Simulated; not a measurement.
An input:

```yaml
crystal:
  lattice:
    - [14.0, 0.0, 0.0]
    - [0.0, 14.4, 0.0]
    - [0.0, 0.0, 14.8]
  atoms:
    - { symbol: Cl, position: [0.5, 0.5, 0.5], spin: 1.0 }
  symmetry: { detect: false, time_reversal: true }
hamiltonian:
  xc: pbesol
  pseudopotentials:
    kind: paw
    paw:
      Cl: "pseudopotentials/Cl.paw"
basis:
  ecutwfc: 420
  fft_grid_basis: typed
kpoints:
  mp_grid: { grid: [1, 1, 1], shift: [0, 0, 0] }
magnetization:
  spin_polarized: true
scf:
  occupations: { method: fermi_dirac, width: 0.01 }
output:
  write_density: true
  write_potential: true
  elf: true
  volumetric_format: npy
```

Terminal output

```
Warning: the record states the generating functional pbe (its physics header spells it `PBE`), which answers neither for hamiltonian.xc's functional nor for the pbesol family's — results may be inconsistent (PPs are generated against a specific XC)
Engine: dft, aarch64-unknown-linux-gnu
Pseudopotentials: kind: paw
Pseudopotential: Cl, paw, valence charge 7, recommended cutoff 420 eV (normal) 
Functional definition: PBEsol
  exchange = pbesol_x
  correlation = pbesol_c
Crystal: 1 atoms, lattice volume = 2983.680 Å³
Basis set: ecut = 420 eV, 58327 PW (Γ)
Bands: 8, of which v1, the nominal top of the filled ones, is band 4 counted from 1 (3 counted from 0)
Symmetry: 1 space group operations
k-points: 1
Non-local potential: Cl, projectors of the file, l = 0: 2, l = 1: 2, l = 2: 2
PAW form: soft (Blöchl's): semilocal exchange-correlation on the pseudo side does not see the compensation charge
PAW frozen core: Cl, regenerated for the run's functional, and the local potential with it (the file was generated under x = pbe(κ = 0.804, μ = 0.2195149727645171), c = pbe(β = 0.06672455060314922))
PAW one-centre angular grid: Cl, 110 points (default); XC on 64 Gauss nodes
Initial density: superposition of atomic densities (neutral atoms: chi_scale 0, normalization atom)
Starting moments: Σ|m| = 1 μB on 1 of 1 site
Initial wavefunctions: pseudopotential atomic-orbital guess
Functional: x = pbesol(κ = 0.804, μ = 0.12345679012345678), c = pbesol(β = 0.046)
iter 1 solved again at ethr=7.88e-7 eV; its pass at ethr=3.10e-3 eV (dr2=5.52e-5 eV) is discarded
SCF iter   1: F=—  HF=-1059.068079 eV  |F-HF|=—  |Δ(HF+E_count)|=         —  Δρ=1.78e-4 (↑1.78e-4 ↓1.30e-4)  dr2=7.82e-5  dr2_m=6.01e-4  M=1.000 μB ∫|m|=1.000 μB  β_m=0.30  ethr=7.88e-7  ⟨swp⟩=4.5  Hψ=201  notcnv=0
spin=Collinear: Resta preconditioning applied to the charge; magnetization (m = ρ↑ − ρ↓) channel mixes plain (no charge-response kernel on spin).
SCF iter   2: F=—  HF=-1059.068457 eV  |F-HF|=—  |Δ(HF+E_count)|=   3.78e-4  Δρ=1.27e-4 (↑1.27e-4 ↓9.53e-5)  dr2=3.85e-5  dr2_m=3.16e-4  M=1.000 μB ∫|m|=1.000 μB  β_m=0.30  ethr=7.88e-7  ⟨swp⟩=5.0  Hψ=48  notcnv=0
spin-set hold released at iteration 2 (site moments show no strong build): the magnetisation degrees of freedom join the quasi-Newton model from the next iteration; the mixer history was kept
SCF iter   3: F=—  HF=-1059.068636 eV  |F-HF|=—  |Δ(HF+E_count)|=   1.79e-4  Δρ=7.79e-5 (↑7.79e-5 ↓7.79e-5)  dr2=3.51e-6  dr2_m=1.65e-4  M=1.000 μB ∫|m|=1.000 μB  β_m=0.06  ethr=5.50e-7  ⟨swp⟩=3.0  Hψ=38  notcnv=0
SCF iter   4: F=—  HF=-1059.068698 eV  |F-HF|=—  |Δ(HF+E_count)|=   6.22e-5  Δρ=6.54e-5 (↑6.54e-5 ↓6.46e-5)  dr2=2.48e-6  dr2_m=1.15e-4  M=1.000 μB ∫|m|=1.000 μB  β_m=0.46  ethr=5.01e-8  ⟨swp⟩=2.0  Hψ=32  notcnv=0
SCF iter   5: F=—  HF=-1059.068819 eV  |F-HF|=—  |Δ(HF+E_count)|=   1.21e-4  Δρ=2.10e-5 (↑2.10e-5 ↓2.07e-5)  dr2=7.59e-7  dr2_m=1.16e-5  M=1.000 μB ∫|m|=1.000 μB  β_m=0.79  ethr=3.55e-8  ⟨swp⟩=3.5  Hψ=41  notcnv=0
SCF iter   6: F=—  HF=-1059.068912 eV  |F-HF|=—  |Δ(HF+E_count)|=   9.30e-5  Δρ=4.11e-5 (↑3.77e-6 ↓4.11e-5)  dr2=3.39e-5  dr2_m=1.10e-5  M=1.000 μB ∫|m|=1.000 μB  β_m=0.55  ethr=1.08e-8  ⟨swp⟩=4.5  Hψ=46  notcnv=0
...
iteration 6: the least curvature of the free energy that was read at this close is 0.003 (0.925 in the run's own bands): near zero (its residual is 0.003), and the free energy falls along no way that was tried (none was if the reading's last walks met no value under 0.05)
The result is that of the SCF that stage 1 started: 0.044 eV lower in free energy than the state whose close was followed first; 11 iterations were spent on what was left
WARN: The output density's exchange-correlation potential varies sharply where the density is thin. Do not read a vacuum level from v_tot or v_xc, or from such a field of the output density. On a cell that repeats whose density bears no net charge and no dipole along the vacuum's axis use v_es (v_loc + v_h of the components); under efield.dipole_correction with no amplitude use v_es + v_field, which holds any external_charges[].barrier, or the levels of the report's work_function block, which leave it out; under a non-zero efield.amplitude the vacuum is tilted and has no level; on a cell that repeats and bears such a dipole with no correction it is tilted too, and efield.dipole_correction with no amplitude gives each side of its ramp a level where efield: is served; in a cell that repeats whose density bears a net charge (total_charge, or a fill off its count) it is curved and has none; of a slab under crystal.periodic whose density bears no net charge use v_es, which has a level on each side, short of where the two are joined; of another it falls or rises all the way out and has none; of a slab beside external_charges read slab_vacuum_level instead, which it has where they leave it neutral. The grid or the basis barely resolves most such structure, and the values can differ between equally converged runs; as a rule a tighter scf.convergence.dr2_threshold does not remove it. Where the density itself ripples (under the LDA too) a higher basis.ecutwfc lessens it. The files hold the spikes' plane waves up to the density's cutoff. Files: v_tot_of_output_density and the like, and their columns of v_z.tsv (output.write_potential); v_xc_of_output_density and the like, and their columns of v_comp_z.tsv (output.write_potential_components). Measured: with its Gaussian average of σ = 0.25 Å subtracted twice, the exchange-correlation potential is over 0.1 eV at 2444 of the grid points where the equally averaged density (valence and model cores) is under 1e-3 e/Å³, and 2.45 eV at the most among them, at an averaged density of 9.3e-6 e/Å³. The input density's (outcome.potential() and, of a run that writes arrays, v_tot and v_xc) is over 0.1 eV, so measured, at 2461 points of its own thin density, 2.45 eV at the most. See output.write_potential in the manual, Limitations
SCF converged after 6 iterations
Stability not told: the lowest value that the SCF's own minimisation read on its close, 1.1e-1 (residual 1.0e-4), is positive but too near zero to vouch for directions that it does not look along: no lower mode is shown, and none is ruled out
Magnetization: 1.0000 μB (4.0000 up, 3.0000 down)
Absolute magnetization: 1.0575 μB (∫|ρ↑−ρ↓|, with the PAW one-centre terms)
Spin contamination: 0.0027 ħ² per cell (⟨S²⟩ above its minimum at these occupations)
Per-site moments (μB) at R_I (Å): [(1.000000062968773, 5.775)]
Free energy (F): -1059.113390 eV
Harris-Foulkes:  -1059.113390 eV  (|F-HF|=9.83e-10)
Internal energy: -1059.113389 eV  (E = F + TS)
E sigma→0 (E₀):  -1059.113389 eV
Entropy (-TS):   -0.000000 eV (-0.000 meV/atom)
Fermi energy:    -7.848092 eV
--- Per-component energies (eV) ---
  E_band       = -83.603208
  E_kinetic    = 157.791753
  E_local      = -707.873998  (includes V_loc(G=0)·N_el)
  E_nonlocal   = 29.179183
  E_hartree    = 276.028253
  E_xc         = -103.394325
  E_vxc        = -117.800362  (∫ρ·V_xc dr)
  E_paw        = -641.447359  (= ΣΔE_a)
  E_vpaw       = 3.042580  (= ΣTr[D̂ρ^β])
  E_aug_tail   = 0.000095  (compensation charges beyond the density's cutoff)
  E_ewald      = -69.475424
  E_core_change = 0.078432  (= ΣΔE_core)
  E_smearing   = -0.000000  (= −TS)
  E_closure    = -0.000000  (closes the sum)
  Σ components = -1059.113390   (vs F -1059.113390, Δ=0.00e0)
--- Band table (eV) ---
  k-point 0 ↑: bands = ["-21.0272", "-9.8577", "-8.4205", "-8.4205", "-0.3042", "0.3668", "0.5528", "0.6184"]
  k-point 0 ↓: bands = ["-19.9011", "-7.9882", "-7.9881", "-7.7150", "-0.2257", "0.4125", "0.6078", "0.6377"]
```

Command:

```sh
dft run input.yaml --threads 4 --pin off --max-ram 8192MiB --backend cpu --events-out ev --progress --plain --runs-dir out
```

On 4 threads of Arm Neoverse V1 (shared host) this took about 28 s of wall time and 110 s of CPU time, with 1.5 GiB at the peak.
